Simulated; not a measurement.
# TlGa (Fm-3m): convergence with ecutfock ratio

Aim: find how far ecutfock ratio must go before the results for TlGa settle, at PBE0. This setting moves, with any that are tied to it; all else stays.

Program: an electronic-structure code. These are calculated values, not measurements. Logs are shortened: lines on timing, memory, paths and dates and some standing lists are left out, and cuts for length are marked.

## 1. The crystal as given

Symmetry: Fm-3m, No. 225, cubic system. Conventional cell: a = 6.050 Å, b = 6.050 Å, c = 6.050 Å, α = 90.00°, β = 90.00°, γ = 90.00°. Around Tl (site symmetry m-3m) lie 6 Ga at 3.02 Å. Ga (site symmetry m-3m) is surrounded by 6 Tl at 3.02 Å.

The cell was built by a generator and needn't be a form met in nature.

## 2. With ecutfock ratio 1

File input.yaml:

```yaml
crystal:
  lattice:
    - [0.0, 3.02488488, 3.02488488]
    - [3.02488488, 0.0, 3.02488488]
    - [3.02488488, 3.02488488, 0.0]
  atoms:
    - { symbol: Tl, position: [0.0, 0.0, 0.0] }
    - { symbol: Ga, position: [0.5, 0.5, 0.5] }
hamiltonian:
  xc: pbe0
  pseudopotentials: { kind: paw }
kpoints:
  mp_grid: { grid: [4, 4, 4] }
scf:
  occupations: { method: methfessel_paxton, width: 0.05 }
  exx: { ecutfock_ratio: 1 }
output:
  forces: true
  stress: true
  eigenvalues: true
```

Potentials or basis: built-in PAW.

The run is started by

```sh
$ dft run input.yaml --threads 2 --pin off --max-ram 5632MiB --backend cpu --events-out ev --progress --plain --runs-dir out
```

It took 12 s on 2 threads of Intel Xeon Platinum 8259CL at 2.50GHz (Skylake/Cascade Lake), shared host; peak memory 0.69 GiB.

What came out:

```yaml
Free_energy: -15227.5272 eV
Pressure: -2.4 GPa
Band_gap_on_the_k_mesh: none (metal or under the smearing width)
```

## 3. With ecutfock ratio 2

input.yaml: that of step 2 with these lines changed.

```diff
@@ -15,3 +15,3 @@
   occupations: { method: methfessel_paxton, width: 0.05 }
-  exx: { ecutfock_ratio: 1 }
+  exx: { ecutfock_ratio: 2 }
 output:
```

Potentials or basis: built-in PAW.

The run is started by

```sh
$ dft run input.yaml --threads 2 --pin off --max-ram 5632MiB --backend cpu --events-out ev --progress --plain --runs-dir out
```

Run time: 13 s. Hardware: 2 threads of Intel Xeon Platinum 8259CL at 2.50GHz (Skylake/Cascade Lake), shared host; peak memory 0.74 GiB.

What came out:

```yaml
Free_energy: -15227.5796 eV
Pressure: -2.4 GPa
Band_gap_on_the_k_mesh: none (metal or under the smearing width)
```

## 4. With ecutfock ratio 3

input.yaml: that of step 3 with these lines changed.

```diff
@@ -15,3 +15,3 @@
   occupations: { method: methfessel_paxton, width: 0.05 }
-  exx: { ecutfock_ratio: 2 }
+  exx: { ecutfock_ratio: 3 }
 output:
```

The run is started by

```sh
$ dft run input.yaml --threads 2 --pin off --max-ram 5632MiB --backend cpu --events-out ev --progress --plain --runs-dir out
```

It took 16 s on 2 threads of Intel Xeon Platinum 8259CL at 2.50GHz (Skylake/Cascade Lake), shared host; peak memory 0.84 GiB.

The run converged. Its results:

| Property | Result |
| --- | --- |
| Free energy | -15227.5797 eV |
| Pressure | -2.4 GPa |
| Band gap on the k mesh | none (metal or under the smearing width) |

## 5. With ecutfock ratio 4

input.yaml: that of step 4 with these lines changed.

```diff
@@ -15,3 +15,3 @@
   occupations: { method: methfessel_paxton, width: 0.05 }
-  exx: { ecutfock_ratio: 3 }
+  exx: { ecutfock_ratio: 4 }
 output:
```

Potentials or basis: built-in PAW.

The run is started by

```sh
$ dft run input.yaml --threads 2 --pin off --max-ram 5632MiB --backend cpu --events-out ev --progress --plain --runs-dir out
```

The log of the run:

```text
Warning: output.stress: scf.convergence.dr2_threshold = 1e-7 eV (the SCF's general default) is looser than the 2e-10 eV advised for a printed stress (1e-10 eV for each atom of the cell: 2). What an SCF threshold leaves in a stress goes as its square root, and in the free energy as the threshold itself, and one threshold admits the most on a small cell: of the crystals measured, under no hybrid functional and no lock of the moments, on runs that ended without the residual-converged pass, on stresses that held no estimate of that error, the worst erred by over 100 MPa in a component at 1e-7 eV an atom and by under 5 at 1e-10. Set scf.convergence.dr2_threshold to 2e-10 eV or tighter. The threshold is an SCF's pass mark: one that does not reach it within its budget of iterations ends unconverged, or closes short of it on a stop that the run arms, and scf.convergence.dr2_threshold's page says what that costs each kind of run
Warning: output.stress: scf.exx.energy_threshold = 1e-6 eV is looser than the 2e-8 eV advised for a stress under a hybrid functional (1e-8 eV for each atom of the cell: 2). Every SCF of the exchange loop can meet its threshold on dr2 while the loop round them stops early: no threshold on dr2 bounds what that leaves in the stress. Set scf.exx.energy_threshold to 2e-8 eV or tighter. The threshold is the loop's pass mark: a loop that does not reach it within its budget of cycles ends unconverged, and scf.exx.energy_threshold's page has the law
Warning: RAYON_NUM_THREADS=2 ignored (pool sized by the plan → 2); use --threads N
Engine: dft, x86_64-unknown-linux-gnu
Pseudopotentials: kind: paw
Pseudopotential: Tl, paw, valence charge 13, recommended cutoff 420 eV (normal), Tl.paw
Pseudopotential: Ga, paw, valence charge 13, recommended cutoff 420 eV (normal), Ga.paw
Functional definition: PBE0
  parameter a = 0.25
  parameter kappa = 0.804
  parameter beta = 0.06672455060314922
  exchange = (1 - a)*pbe_x(kappa = kappa, mu = beta*pi^2/3) + a*exact_x
  correlation = pbe_c(beta = beta)
Crystal: 2 atoms, lattice volume = 55.355 Å³
Basis set: ecut = 420 eV, 1067 PW (Γ), exchange–correlation on 60×60×60 points (8 copies of the dense FFT grid, shifted against one another)
Bands: 17, of which v1, the nominal top of the filled ones, is band 13 counted from 1 (12 counted from 0)
Symmetry: 48 space group operations
Space group: Fm-3m (ITA 225), of the structure as read, at distance tolerance 3.8e-5 Å
k-points: 8 of 64
Non-local potential: Tl, projectors of the file, l = 0: 2, l = 1: 2, l = 2: 2, l = 3: 1
Non-local potential: Ga, projectors of the file, l = 0: 2, l = 1: 2, l = 2: 3, l = 3: 1
PAW form: soft (Blöchl's): semilocal exchange-correlation on the pseudo side does not see the compensation charge
PAW frozen core: Tl, regenerated for the run's functional, and the local potential with it (the file was generated under x = pbe(κ = 0.804, μ = 0.2195149727645171), c = pbe(β = 0.06672455060314922))
PAW frozen core: Ga, regenerated for the run's functional, and the local potential with it (the file was generated under x = pbe(κ = 0.804, μ = 0.2195149727645171), c = pbe(β = 0.06672455060314922))
PAW one-centre angular grid: Tl, 590 points (default); XC on 64 Gauss nodes
PAW one-centre angular grid: Ga, 590 points (default); XC on 64 Gauss nodes
Initial density: superposition of atomic densities (neutral atoms: chi_scale 0, normalization atom), corrected by the library's trained network
Initial wavefunctions: pseudopotential atomic-orbital guess
Functional: x = pbe(κ = 0.804, μ = 0.2195149727645171), c = pbe(β = 0.06672455060314922), warm-up for x = 0.75 pbe(κ = 0.804, μ = 0.2195149727645171) + 0.25 exact, c = pbe(β = 0.06672455060314922)
[... 33 lines left out ...]
SCF iter   2: F=—  HF=-15227.579642 eV  |F-HF|=—  |Δ(HF+E_count)|=   1.32e-6  S|Δr|=    0.00e0  Δρ=1.25e-5  dr2=2.18e-6  ethr=5.28e-9  ⟨swp⟩=4.0  Hψ=391  notcnv=0
SCF iter   3: F=—  HF=-15227.579642 eV  |F-HF|=—  |Δ(HF+E_count)|=   1.24e-7  S|Δr|=    0.00e0  Δρ=6.19e-6  dr2=2.16e-6  ethr=1.48e-10  ⟨swp⟩=4.2  Hψ=382  notcnv=0  defer=2
SCF iter   4: F=—  HF=-15227.579642 eV  |F-HF|=—  |Δ(HF+E_count)|=   5.28e-9  S|Δr|=    0.00e0  Δρ=1.99e-6  dr2=2.15e-6  ethr=3.16e-11  ⟨swp⟩=2.9  Hψ=273  notcnv=0
SCF iter   5: F=—  HF=-15227.579670 eV  |F-HF|=—  |Δ(HF+E_count)|=   2.86e-5  S|Δr|=    0.00e0  Δρ=1.47e-5  dr2=2.09e-7  ethr=3.94e-12  ⟨swp⟩=5.8  Hψ=553  notcnv=0
SCF iter   6: F=—  HF=-15227.579670 eV  |F-HF|=—  |Δ(HF+E_count)|=   6.88e-8  S|Δr|=    0.00e0  Δρ=4.28e-6  dr2=2.96e-8  ethr=3.94e-12  ⟨swp⟩=5.1  Hψ=470  notcnv=0
SCF iter   7: F=—  HF=-15227.579670 eV  |F-HF|=—  |Δ(HF+E_count)|=   1.12e-8  S|Δr|=    0.00e0  Δρ=5.55e-7  dr2=2.56e-8  ethr=3.94e-12  ⟨swp⟩=4.0  Hψ=364  notcnv=0
SCF iter   8: F=—  HF=-15227.579670 eV  |F-HF|=—  |Δ(HF+E_count)|=  6.55e-11  S|Δr|=    0.00e0  Δρ=4.34e-8  dr2=2.54e-8  ethr=1.00e-12  ⟨swp⟩=3.1  Hψ=285  notcnv=0
SCF iter   9: F=-15227.579670 eV  HF=-15227.579670 eV  |F-HF|=2.71e-9  |Δ(HF+E_count)|=   1.44e-7  S|Δr|=    0.00e0  Δρ=2.59e-6  dr2=5.01e-9  ethr=1.00e-12  ⟨swp⟩=5.1  Hψ=442  notcnv=0
SCF 3 converged in 9 iterations: F = -15227.579670 eV  dr2 = 5.01e-9
  Residual-converged pass: ⟨swp⟩=2.0  Hψ=154  notcnv=0  max |occ|·‖R‖ = 2.3e-6 eV (tolerance 2.4e-6 eV)  dr2=5.01e-9  dr2_onsite=6.56e-10  max |Δocc| = 9.6e-22
hybrid outer 2: dexx = +9.355e-7 eV, tail = 2.22e-8 eV, Δε = 3.20e-3 eV (about 1.03e-4 eV left of the loop's levels)
hybrid SCF converged: 2 outer / 19 inner (+7 warm-up), last move |dexx| = 9.36e-7 eV, tail = 2.22e-8 eV
Stability not checked: this state was not tested for a lower state beside it, because the functional holds exact exchange (a hybrid, or Hartree-Fock), whose exchange loop this test does not read (fock_operator; see scf.lower_state_search)
Free energy (F): -15227.579670 eV
Frozen-core exchange: fock
Harris-Foulkes:  -15227.579670 eV  (|F-HF|=2.71e-9)
Internal energy: -15227.575003 eV  (E = F + TS)
E sigma→0 (E₀):  -15227.578503 eV
Entropy (-TS):   -0.004667 eV (-2.333 meV/atom)
Fermi energy:    8.657433 eV
--- Per-component energies (eV) ---
  E_band       = -140.569568
  E_kinetic    = 447.268513
  E_local      = -2980.176059  (includes V_loc(G=0)·N_el)
  E_nonlocal   = 738.965287
  E_hartree    = 1300.084635
  E_xc         = -229.348629
  E_vxc        = -152.739478  (∫ρ·V_xc dr)
  E_exx        = -85.864715  (= α·E_x^exact, valence–valence)
  E_paw        = -12136.482069  (= ΣΔE_a)
  E_vpaw       = -622.327782  (= ΣTr[D̂ρ^β])
  E_aug_tail   = -0.000098  (compensation charges beyond the density's cutoff)
  E_ewald      = -2282.624769
  E_core_change = 0.602902  (= ΣΔE_core)
  E_smearing   = -0.004667  (= −TS)
  E_closure    = 0.000000  (closes the sum)
  Σ components = -15227.579670   (vs F -15227.579670, Δ=0.00e0)
--- Forces (eV/Å), atoms counted from 1 ---
  atom   1  Tl    -0.00000000    -0.00000000    -0.00000000
  atom   2  Ga     0.00000000     0.00000000    -0.00000000
  max |Σ_I F_I| component: 4.27e-30 eV/Å
--- Stress (GPa, compression-positive) ---
       -2.419479       0.000000       0.000000
       -0.000000      -2.419479       0.000000
        0.000000      -0.000000      -2.419479
  P = ⅓ Tr σ = -2.4195 GPa (-24.195 kbar)
--- Band table (eV; the first three rows and the last of 8) ---
  k-point 0: bands = ["-10.3505", "-10.3505", "-10.3176", "-10.3176", "-10.3176", "-5.5431", "-5.5431", "-5.5431", "-5.5392", "-5.5392", "-3.2479", "9.2598", "10.7219", "10.7219", "10.7219", "16.6134", "16.6134"]
  k-point 1: bands = ["-10.3413", "-10.3413", "-10.3149", "-10.3114", "-10.3114", "-5.5901", "-5.5901", "-5.5533", "-5.5064", "-5.5064", "-2.3521", "4.6669", "10.8878", "10.8878", "12.2546", "14.2105", "14.2105"]
  k-point 2: bands = ["-10.3329", "-10.3329", "-10.3122", "-10.3045", "-10.3045", "-5.6413", "-5.6413", "-5.5702", "-5.4699", "-5.4699", "0.1701", "0.5099", "11.7767", "11.7767", "12.0166", "12.0166", "12.2797"]
  k-point 7: bands = ["-10.3491", "-10.3337", "-10.3113", "-10.3113", "-10.2999", "-5.7362", "-5.5754", "-5.5259", "-5.5259", "-5.4371", "1.4325", "2.1773", "5.2355", "5.2355", "12.9006", "13.4605", "16.5835"]
```

Run time: 15 s. Hardware: 2 threads of Intel Xeon Platinum 8259CL at 2.50GHz (Skylake/Cascade Lake), shared host; peak memory 0.85 GiB.

What came out:

| Quantity | Value |
| --- | --- |
| Free energy | -15227.5797 eV |
| Pressure | -2.4 GPa |
| Band gap on the k mesh | none (metal or under the smearing width) |

## 6. The series at a glance

| ecutfock ratio | energy less the tightest run, at zero smearing (meV/atom) | SCF cycles | CPU time (s) | peak memory (GiB) |
| --- | --- | --- | --- | --- |
| 1 | 26.23 | 26 | 22 | 0.69 |
| 2 | 0.06 | 26 | 24 | 0.74 |
| 3 | 0.00 | 26 | 29 | 0.84 |
| 4 | 0.00 | 26 | 29 | 0.85 |

Against the tightest run, the energy stays within 1 meV/atom from 2 on. The tightest run that finished is the yardstick and may itself not be fully converged.

Caveats: all runs use coarse meshes; the PAW data sets come from PBE, with cores solved anew for the run's functional, which leaves a small shift of forces and pressure; the thresholds are loose for stress.
